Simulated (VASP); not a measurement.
AlCl:

```
Al Cl
1.0
     0.00000    2.84863    2.84863
     2.84863    0.00000    2.84863
     2.84863    2.84863    0.00000
Al Cl
1 1
Direct
  0.50000 0.50000 0.50000
  0.00000 0.00000 0.00000
```

The cell was built by a generator and needn't be a form met in nature.

| Property | Result |
| --- | --- |
| Program | VASP 6.6.1 |
| Task | relaxation of cell and atoms |
| Functional | PBE |
| Dispersion | D3 |
| Potentials or basis | VASP PAW PBE potentials, release 64 (Al, Cl) |
| Cutoff | 600 eV |
| k mesh | 8 × 8 × 8 |
| Occupations | fermi-dirac, width 0.05 eV |
| Spin | no spin polarisation |

At the start: pressure 5.0 GPa; volume 23.12 Å³/atom.

Q: Where does the relaxation end?

A: Over 7 steps the energy falls by 117.1 meV/atom and the volume is 29.86 Å³/atom (+29.2 %); space group Fm-3m (No. 225, to 0.05 Å).

Step by step:
```tsv
step	energy change (eV)	largest force (eV/Å)	pressure (GPa)	volume (Å³)
1	0.0000	0.0000	5.04	46.23
2	-0.1527	0.0000	3.32	51.26
3	-0.1546	0.0000	-2.64	66.84
4	-0.2300	0.0000	1.17	58.57
5	-0.2183	0.0000	-1.71	62.35
6	-0.2340	0.0000	-0.27	60.03
7	-0.2342	0.0000	0.01	59.73
```

Final structure:
```cif
data_structure
_symmetry_space_group_name_H-M 'P 1'
_symmetry_Int_Tables_number 1
_cell_length_a 4.3876
_cell_length_b 4.3876
_cell_length_c 4.3876
_cell_angle_alpha 60.000
_cell_angle_beta 60.000
_cell_angle_gamma 60.000
_cell_volume 59.73
loop_
_atom_site_label
_atom_site_type_symbol
_atom_site_fract_x
_atom_site_fract_y
_atom_site_fract_z
_atom_site_occupancy
Al1 Al 0.50000 0.50000 0.50000 1
Cl1 Cl 0.00000 0.00000 0.00000 1
```

Caveat: the volume moved by over 15 % at a fixed basis, so the end points are rough.

Cost: the PBE+D3 cell relaxation behind this (2 atoms in its input) needed 56 s of wall time on one MPI rank of Intel Xeon Platinum 8488C (Sapphire Rapids). Command: `mpirun -np 1 vasp_std > vasp.out`. The host was shared with other jobs.
